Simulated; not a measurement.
An input:

```yaml
crystal:
  lattice:
    - [-2.155009903, 1.7732158324, 1.5796708855]
    - [1.7732158324, -2.155009903, 1.5796708855]
    - [3.9763386538, 3.9763386538, -2.278927425]
  atoms:
    - { symbol: Mg, position: [0.9583535844, 0.0416464156, 0.0] }
    - { symbol: Mg, position: [0.7916464156, 0.2083535844, 0.5] }
hamiltonian:
  xc: pbe
  pseudopotentials:
    kind: paw
    paw:
      Mg: "pseudopotentials/Mg.paw"
basis:
  ecutwfc: 420
  fft_grid_basis: typed
kpoints:
  mp_grid: { grid: [21, 21, 10], shift: [0, 0, 0] }
magnetization:
  spin_polarized: false
scf:
  occupations: { method: fermi_dirac, width: 0.1 }
```

Output

```
Engine: dft, x86_64-unknown-linux-gnu
Pseudopotentials: kind: paw
Pseudopotential: Mg, paw, valence charge 10, recommended cutoff 420 eV (normal) 
Functional definition: PBE
  parameter kappa = 0.804
  parameter beta = 0.06672455060314922
  exchange = pbe_x(kappa = kappa, mu = beta*pi^2/3)
  correlation = pbe_c(beta = beta)
Crystal: 2 atoms, lattice volume = 45.931 Å³
Basis set: ecut = 420 eV, 911 PW (Γ)
Bands: 14, of which v1, the nominal top of the filled ones, is band 10 counted from 1 (9 counted from 0)
Symmetry: 4 space group operations
Space group: C2/c (ITA 15), of the structure as read, at distance tolerance 3.6e-5 Å
k-points: 1166 of 4410
Non-local potential: Mg, projectors of the file, l = 0: 3, l = 1: 2, l = 2: 1
PAW form: soft (Blöchl's): semilocal exchange-correlation on the pseudo side does not see the compensation charge
PAW one-centre angular grid: Mg, 110 points (default); XC on 64 Gauss nodes
Initial density: superposition of atomic densities (neutral atoms: chi_scale 0, normalization atom), corrected by the library's trained network
Initial wavefunctions: pseudopotential atomic-orbital guess
Functional: x = pbe(κ = 0.804, μ = 0.2195149727645171), c = pbe(β = 0.06672455060314922)
SCF iter   1: F=—  HF=-3847.619568 eV  |F-HF|=—  |Δ(HF+E_count)|=         —  Δρ=8.71e-4  dr2=4.05e-4  ethr=1.77e-3  ⟨swp⟩=5.0  Hψ=81655  notcnv=0
SCF iter   2: F=—  HF=-3847.619186 eV  |F-HF|=—  |Δ(HF+E_count)|=   3.83e-4  Δρ=5.73e-4  dr2=1.78e-4  ethr=2.03e-6  ⟨swp⟩=2.0  Hψ=34150  notcnv=0
SCF iter   3: F=—  HF=-3847.619202 eV  |F-HF|=—  |Δ(HF+E_count)|=   1.57e-5  Δρ=2.62e-4  dr2=1.56e-5  ethr=8.89e-7  ⟨swp⟩=2.0  Hψ=28033  notcnv=0
SCF iter   4: F=—  HF=-3847.619189 eV  |F-HF|=—  |Δ(HF+E_count)|=   1.28e-5  Δρ=1.01e-4  dr2=2.06e-6  ethr=7.79e-8  ⟨swp⟩=2.0  Hψ=25922  notcnv=0
iter 5 did not close the SCF: its close was put off for the readings that it lacked (scf_convergence_deferred on its scf_iter line)
SCF iter   5: F=-3847.619187 eV  HF=-3847.619187 eV  |F-HF|=4.62e-9  |Δ(HF+E_count)|=   2.00e-6  Δρ=5.99e-6  dr2=6.29e-9  ethr=1.03e-8  ⟨swp⟩=2.0  Hψ=26225  notcnv=0
SCF iter   6: F=-3847.619187 eV  HF=-3847.619187 eV  |F-HF|=2.93e-9  |Δ(HF+E_count)|=   8.37e-9  Δρ=3.29e-6  dr2=2.02e-9  ethr=3.14e-11  ⟨swp⟩=1.0  Hψ=49077  notcnv=0
SCF 1 converged in 6 iterations: F = -3847.619187 eV  dr2 = 2.02e-9
SCF converged after 6 iterations
Free energy (F): -3847.619187 eV
Harris-Foulkes:  -3847.619187 eV  (|F-HF|=2.93e-9)
Internal energy: -3847.593042 eV  (E = F + TS)
E sigma→0 (E₀):  -3847.606114 eV
Entropy (-TS):   -0.026145 eV (-13.072 meV/atom)
Fermi energy:    5.657324 eV
--- Per-component energies (eV) ---
  E_band       = -714.973246
  E_kinetic    = 149.662506
  E_local      = -3241.210446  (includes V_loc(G=0)·N_el)
  E_nonlocal   = 191.377132
  E_hartree    = 1157.522920
  E_xc         = -56.819550
  E_vxc        = -73.298034  (∫ρ·V_xc dr)
  E_paw        = -585.050966  (= ΣΔE_a)
  E_vpaw       = -56.552264  (= ΣTr[D̂ρ^β])
  E_aug_tail   = -0.000007  (compensation charges beyond the density's cutoff)
  E_ewald      = -1463.074631
  E_smearing   = -0.026145  (= −TS)
  E_closure    = 0.000000  (closes the sum)
  Σ components = -3847.619187   (vs F -3847.619187, Δ=0.00e0)
```

Time and hardware: the run behind this (2 atoms in its input) needed 39 s (wall time) on one thread (processor not recorded). The program was a development build.
